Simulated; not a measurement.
## A strain series on BeSe (zincblende): uniaxial along [111], other directions held

BeSe in the zincblende structure, relaxed with r2SCAN in a plane-wave code, then strained (uniaxial along [111], other directions held; changes of length per length, axes as in the cell below) with the atoms relaxed again within the symmetry that is left. It is cubic, F-43m (No. 216); a = 5.162 Å in the conventional setting, 17.19 Å³ an atom. Be has 4 Se at 2.24 Å; Se has 4 Be at 2.24 Å. Calculated for a static, non-magnetic cell.

```
CELL_PARAMETERS angstrom
0.00000 2.58104 2.58104
2.58104 0.00000 2.58104
2.58104 2.58104 0.00000
ATOMIC_POSITIONS crystal
Be 0.00000 0.00000 0.00000
Se 0.25000 0.25000 0.25000
```

Gaps are the least over each mesh (PBE 8×8×8, r2SCAN 8×8×8, HSE06 6×6×6 when unstrained) and the special points, which keep their unstrained names; stress is the change from the unstrained cell, compression positive.

| strain (%) | gap, PBE (eV) | gap, r2SCAN (eV) | gap, HSE06 (eV) | edges, HSE06 | stress along the strain, r2SCAN (GPa) | energy rise, r2SCAN (meV/atom) |
| --- | --- | --- | --- | --- | --- | --- |
| -2.6 | 2.454 | 2.915 | 3.280 | Γ → X | +4.82 | 6.6 |
| 0.0 | 2.656 | 3.125 | 3.489 | Γ → X | 0.00 | 0.0 |
| +4.0 | 2.632 | 3.092 | 3.465 | Γ → X | -6.21 | 13.9 |
| +4.01 | 2.631 | 3.092 | 3.465 | Γ → X | -6.22 | 13.9 |

Between zero and the nearest strains the slope of the HSE06 gap against strain is +0.081 eV per percent for negative and -0.006 for positive strain; it falls either way, as happens when edge states split or other valleys take over.

The runs are scalar-relativistic, without spin-orbit coupling.

The meshes of the hybrids are coarse, so their gaps aren't converged to the digits shown.

Wall time of the runs with 2 atoms in the input: PBE single point (4 runs), 1.2 to 3.9 s each; r2SCAN single point (4 runs), 2.6 to 8 s each; HSE06 single point (4 runs), 24 to 85 s each. They ran on 2 to 4 threads of Arm Neoverse N1 (where recorded). Launch command of the longest: `dft run input.yaml --threads 2 --pin off --max-ram 2211MiB --backend cpu --events-out ev --progress --plain --runs-dir out`. The times give a sense of scale, and aren't a controlled comparison. Some hosts were shared with other jobs. The program was a development build.
